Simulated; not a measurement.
**Structure optimisation: iron, simple cubic**

The calculation used an electronic-structure code, DFT, PBEsol, plane waves (420 eV) with PAW, scalar-relativistic. The PAW files were generated under PBE, with cores re-solved for the functional.

k-point mesh 12×12×12, Fermi-Dirac smearing 0.05 eV, starting moments 2.50, -2.50 μB. Cell and atoms relax.

Starting structure:

```yaml
crystal:
  lattice:
    - [0.0, 2.3342634294, 2.3342634294]
    - [2.3342634294, 0.0, 2.3342634294]
    - [2.3342634294, 2.3342634294, 0.0]
  atoms:
    - { symbol: Fe, position: [0.0, 0.0, 0.0], spin: 2.5 }
    - { symbol: Fe, position: [0.5, 0.5, 0.5], spin: -2.5 }
hamiltonian:
  xc: pbesol
  pseudopotentials:
    kind: paw
    paw:
      Fe: "pseudopotentials/Fe.paw"
basis:
  ecutwfc: 420
  fft_grid_basis: typed
kpoints:
  mp_grid: { grid: [12, 12, 12], shift: [0, 0, 0] }
magnetization:
  spin_polarized: true
scf:
  occupations: { method: fermi_dirac, width: 0.05 }
relax:
  max_steps: 60
  f_tol: 0.01
  cell: {}
```

Q: What cell does the relaxation end in?

A: Pm-3m with a = 2.235 Å; 11.16 Å³ per atom against 12.72 at the start (-12.2 %).

Q: How much energy does the relaxation gain?

A: 95.7 meV per atom.

Path of the relaxation (the plane waves are chosen anew near the end, which can shift the energy a little):

```json
{"step": "0", "E − E(final) (meV/atom)": "95.74", "V (Å³/atom)": "12.719", "P (GPa)": "-7.39", "max force (eV/Å)": "0.000"}
{"step": "1", "E − E(final) (meV/atom)": "77.82", "V (Å³/atom)": "12.397", "P (GPa)": "-12.16", "max force (eV/Å)": "0.000"}
{"step": "2", "E − E(final) (meV/atom)": "10.20", "V (Å³/atom)": "11.581", "P (GPa)": "-7.95", "max force (eV/Å)": "0.000"}
{"step": "3", "E − E(final) (meV/atom)": "-0.16", "V (Å³/atom)": "11.059", "P (GPa)": "2.20", "max force (eV/Å)": "0.000"}
{"step": "4", "E − E(final) (meV/atom)": "-0.79", "V (Å³/atom)": "11.168", "P (GPa)": "-0.14", "max force (eV/Å)": "0.000"}
{"step": "5", "E − E(final) (meV/atom)": "-0.80", "V (Å³/atom)": "11.161", "P (GPa)": "0.01", "max force (eV/Å)": "0.000"}
{"step": "6", "E − E(final) (meV/atom)": "0.00", "V (Å³/atom)": "11.161", "P (GPa)": "0.03", "max force (eV/Å)": "0.000"}
```

Q: Which magnetic state does it end in?

A: non-magnetic.

Time and hardware: the PBEsol relaxation behind this (2 atoms in its input) needed 27 s of wall time on 2 threads of Intel Xeon Platinum 8259CL (Skylake/Cascade Lake). The host was shared with other jobs. The program was a development build.
